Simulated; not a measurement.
**Structure relaxation of Co₃W**

Level of theory: DFT r2SCAN, scalar-relativistic, plane waves, PAW. Cutoff 500 eV, Γ-centred k mesh, Gaussian smearing, collinear spin, first started from parallel moments.

This is the end of a relaxation of cell and atoms.

```yaml
crystal:
  lattice:
    - [4.55871, 0.00000, 0.00000]
    - [0.00000, 4.55871, 0.00000]
    - [0.00000, 0.00000, 4.55871]
  atoms:
    - { symbol: Co, position: [0.00000, 0.50000, 0.25000] }
    - { symbol: Co, position: [0.00000, 0.50000, 0.75000] }
    - { symbol: Co, position: [0.25000, 0.00000, 0.50000] }
    - { symbol: Co, position: [0.75000, 0.00000, 0.50000] }
    - { symbol: Co, position: [0.50000, 0.75000, 0.00000] }
    - { symbol: Co, position: [0.50000, 0.25000, 0.00000] }
    - { symbol: W, position: [0.00000, 0.00000, 0.00000] }
    - { symbol: W, position: [0.50000, 0.50000, 0.50000] }
```

Energies over the elements count from the elements' standard structures at the same level, with no empirical corrections.

Task: What space group does it have?

Result: Pm-3n (No. 223). Conventional cell: a = 4.559 Å. Co has 2 Co at 2.28 Å, 4 W at 2.55 Å and 8 Co at 2.79 Å; W has 12 Co at 2.55 Å.

Task: What is its formation energy per atom?

Result: 0.19 eV/atom.

Task: Is it a metal?

Result: Yes, bands cross the Fermi level on the 8×8×8 mesh.

Task: What net moment does it keep?

Result: 0.72 μB per atom, with site moments up to 1.15 μB.

The final run used a 8×8×8 mesh on its 8-atom cell and 0.10 eV smearing. For metals, differences of a few meV/atom aren't resolved. Spin–orbit coupling is left out. The magnetic state reached may not be the lowest. The cell came from a trial start, so Co₃W may not exist in this structure.

Cost: 3 runs of about 3.8 core-minutes in all, on Intel Xeon 6975P-C (Granite Rapids) (shared hosts).